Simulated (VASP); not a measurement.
# BN: relaxation of the cell, by dispersion

BN, P6_3/mmc (no. 194), 4 atoms in the cell.

| Dispersion | Volume (A^3) | Pressure left (GPa) | Ionic steps | SCF steps in all | Time (s) |
|---|---|---|---|---|---|
| none | 41.773 | 0.00 | 10 | 85 | 79 |
| TS | 36.042 | 0.02 | 4 | 33 | 45 |
| TS by libMBD | 36.041 | 0.01 | 4 | 34 | 44 |
| TS by libMBD, surface set | 36.041 | 0.01 | 4 | 34 | 46 |

Limits: row 1: the layers (or molecules) are held by dispersion, which PBE lacks or has only in part, so their distance isn't the crystal's.

## Input of the first row

INCAR:
```
PREC = Accurate ; ENCUT = 600
EDIFF = 1E-7 ; ISMEAR = 0
SIGMA = 0.02 ; LREAL = F
LASPH = T ; ALGO = Normal
NELM = 100 ; ISIF = 3
LWAVE = F ; LCHARG = F
IBRION = 2 ; NSW = 50
EDIFFG = -0.01
```

KPOINTS:
```
k-points
0
Gamma
  9 9 3
```

POSCAR:
```
BN
1.0
    2.4982400000      0.0000000000      0.0000000000
   -1.2491200000      2.1635393048      0.0000000000
    0.0000000000      0.0000000000      6.6357000000
N B
2 2
Direct
    0.6666666667      0.3333333333      0.2500000000
    0.3333333333      0.6666666667      0.7500000000
    0.6666666667      0.3333333333      0.7500000000
    0.3333333333      0.6666666667      0.2500000000
```

Commands:
```
cat potpaw_PBE.64/N/POTCAR potpaw_PBE.64/B/POTCAR > POTCAR
mpirun -np 1 vasp_std > vasp.out
```

Changes of the last row against the first:
```
+ IVDW = 14
+ LIBMBD_METHOD = ts
+ LIBMBD_VDW_PARAMS_KIND = tssurf
```

VASP 6.6.1 took 79 s on 1 core (AMD EPYC 7R43 (Zen 3)), a shared host.
